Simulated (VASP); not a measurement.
A run of VASP 6.6.1 is set up as follows.

Contents of INCAR:

```
ALGO = Fast
DIPOL = 0.5 0.5 0.497
EDIFF = 1E-7
ENCUT = 520
GGA = CA
IDIPOL = 3
ISIF = 2
ISMEAR = 1
LASPH = T
LCHARG = F
LDIPOL = T
LREAL = F
LWAVE = F
NBANDS = 40
NELM = 100
PREC = Accurate
SIGMA = 0.1
```

Contents of KPOINTS:

```
k-points
0
Gamma
  15 15 1
```

The input POSCAR:

```
TiAl
1.0
    2.8621935680      0.0000000000      0.0000000000
   -1.4310967840      2.4787323405      0.0000000000
    0.0000000000      0.0000000000     28.2961272063
Ti Al
4 4
Direct
    0.3333333333      0.6666666667      0.2120431519
    0.6666666667      0.3333333333      0.2867599321
    0.3333333333      0.6666666667      0.3698228512
    0.6666666667      0.3333333333      0.4470961742
    0.6666666667      0.3333333333      0.5433432330
    0.3333333333      0.6666666667      0.6243667234
    0.0000000000      1.0000000000      0.7055028979
    0.6666666667      0.3333333333      0.7875249630
```

Potentials or basis: VASP PAW LDA potentials, release 64 (Ti_sv, Al).

Run with:

```bash
$ cat potpaw_LDA.64/Ti_sv/POTCAR potpaw_LDA.64/Al/POTCAR > POTCAR
$ mpirun -np 1 vasp_std > vasp.out
```

Problem. What does it give for the band gap on the k mesh?

Solution. None (metal or under the smearing width).

Problem. Estimate the largest force.

Solution. 0.011 eV/Å.

Forces on the atoms (eV/Å):
```
Ti   0.000  0.000  0.011
Ti   0.000  0.000  0.000
Ti   0.000  0.000 -0.007
Ti   0.000  0.000 -0.006
Al   0.000  0.000  0.002
Al   0.000  0.000 -0.002
Al   0.000  0.000 -0.006
Al   0.000  0.000  0.008
```

Run time: the LDA single point behind this (8 atoms in its input) took 17 min (wall time) on one MPI rank of AMD EPYC 9R45 (Zen 5). The host was shared with other jobs.
